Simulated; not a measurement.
**Fe, hcp: geometry optimisation**

Method: DFT, RPBE, plane waves (420 eV) with PAW, scalar-relativistic. (PAW data from PBE, frozen cores regenerated.)

k-point mesh 14×14×8, Fermi-Dirac smearing 0.05 eV, starting moments 2.50, -2.50 μB. Cell and atoms relax.

Starting structure:

```
Fe
1.0
     2.55376    0.00000    0.00000
    -1.27688    2.21162    0.00000
     0.00000    0.00000    4.17029
Fe
2
Direct
  0.33333 0.66667 0.25000
  0.66667 0.33333 0.75000
```

Q: The pressure at the start is -7.7 GPa. By how much does the volume change?

A: From 11.78 to 10.42 Å³ per atom, -11.5 %. The final cell has a = 2.479 Å, c = 3.916 Å (c/a = 1.580).

Q: How much energy does the relaxation gain?

A: 35.1 meV per atom.

Path of the relaxation (the plane waves are chosen anew near the end, which can shift the energy a little):

```csv
step,E − E(final) (meV/atom),V (Å³/atom),P (GPa),max force (eV/Å)
0,35.12,11.777,-7.72,0.000
1,21.94,11.466,-5.66,0.000
2,1.16,10.588,-1.08,0.000
3,0.41,10.522,-2.76,0.000
4,-0.76,10.370,1.22,0.000
5,-1.10,10.415,-0.01,0.000
6,-1.10,10.415,-0.01,0.000
7,0.00,10.415,0.09,0.000
8,0.00,10.419,-0.01,0.000
9,0.00,10.419,-0.01,0.000
```

Q: Which magnetic state does it end in?

A: non-magnetic.

Cost: the RPBE relaxation behind this (2 atoms in its input) needed 2.2 min of wall time on 2 threads (processor not recorded). The program was a development build.
